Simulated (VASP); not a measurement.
Wanted: the native input for a VASP 6.6.1 run.

| Quantity | Value |
| --- | --- |
| Task | single point |
| Functional | PBE |
| Potentials or basis | VASP PAW PBE potentials, release 64 (Mg, Se) |
| Cutoff | 520 eV |
| k mesh | 8 × 8 × 8 |
| Occupations | fermi-dirac, width 0.02 eV |
| Spin | no spin polarisation |
| Dipole correction | no |
| Further INCAR settings | ALGO = Fast; EDIFF = 1e-07; NBANDS = 11 |

The structure of MgSe lies in POSCAR:

```
MgSe
1.0
    0.0448013584      3.0183428435      3.0183428435
    3.0183428435      0.0448013584      3.0183428435
    3.0183428435      3.0183428435      0.0448013584
Mg Se
1 1
Direct
    0.0012626973      0.0012626973      0.0012626973
    0.2487373027      0.2487373027      0.2487373027
```

The cell was built by a generator and needn't be a form met in nature.

The cell isn't the ideal one: shear_111 strain +2.3%.

One way to write it, as run:

INCAR

```
SYSTEM = MgSe
PREC = Accurate
ENCUT = 520
EDIFF = 1E-7
ISMEAR = -1
SIGMA = 0.02
LREAL = .FALSE.
LASPH = .TRUE.
NELM = 100
ALGO = Fast
ISIF = 2
LWAVE = .FALSE.
LCHARG = .TRUE.
GGA = PE
LELF = .TRUE.
LVHAR = .TRUE.
NBANDS = 11
```

KPOINTS

```
regular mesh
0
G
  8 8 8
  0 0 0
```

Potentials or basis: VASP PAW PBE potentials, release 64 (Mg, Se).

Launch:

```console
$ cat potpaw_PBE.64/Mg/POTCAR potpaw_PBE.64/Se/POTCAR > POTCAR
$ mpirun -np 1 vasp_std > vasp.out
```

Results of the run:

```yaml
Pressure: 0.0 GPa
Largest_force: 0.006 eV/Å
Band_gap_on_the_k_mesh: 2.49 eV, direct
```

Run time: 26 s on 1 thread of Intel(R) Xeon(R) Platinum 8375C CPU @ 2.90GHz (Ice Lake) (shared host), peak memory 0.2 GiB.
